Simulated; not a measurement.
From formation energies to a reaction energy: Si5GeC6

Theory: DFT PBE, scalar-relativistic, plane waves, PAW. All cells share a 420 eV cutoff and Γ-centred k meshes spaced at most about 0.3 Å⁻¹ (2π included). No spin polarisation.

Energies over the elements count from the elements' standard structures at the same level, with no fitted energy shifts.

Temperature and zero-point effects are left out. The reference form of C is held partly by dispersion forces, which this level lacks.

A trial structure of Si5GeC6 (reached from: Si and Ge ordered on wurtzite sites; relaxed: space group P3m1 (No. 156), a = 3.118 Å, c = 15.365 Å) has a formation energy of -0.082 eV/atom. At its composition the lowest mixture among the elements and 5 reference phases computed alike (others may be missing) consists of these:

```
       phase             source  ΔE_f (eV/atom)
  Ge (solid)            element          -0.003
   C (solid)            element           0.000
SiC (P6_3mc)  Materials Project          -0.204
```

The lowest database cell of Ge (-0.003) lies slightly below the reference, hence the non-zero entry.

Question: Write the balanced decomposition and find its energy per atom, per formula unit and per mole of formula units.

Answer: Balancing Si, Ge and C gives Si5GeC6 → Ge + C + 5 SiC. The left side holds 12 atoms, and the products take 1/12 (Ge), 1/12 (C) and 10/12 (SiC) of them. The mixture therefore lies at 1/12 × (-0.003) + 1/12 × (0.000) + 10/12 × (-0.204) = -0.170 eV/atom. The reaction energy is -0.170 − (-0.082) = -0.088 eV/atom. Times 12 atoms that is -1.056 eV per Si5GeC6, and times 96.485 it is -102 kJ per mole of Si5GeC6. Decomposition is downhill, so the trial structure is unstable against this mixture.
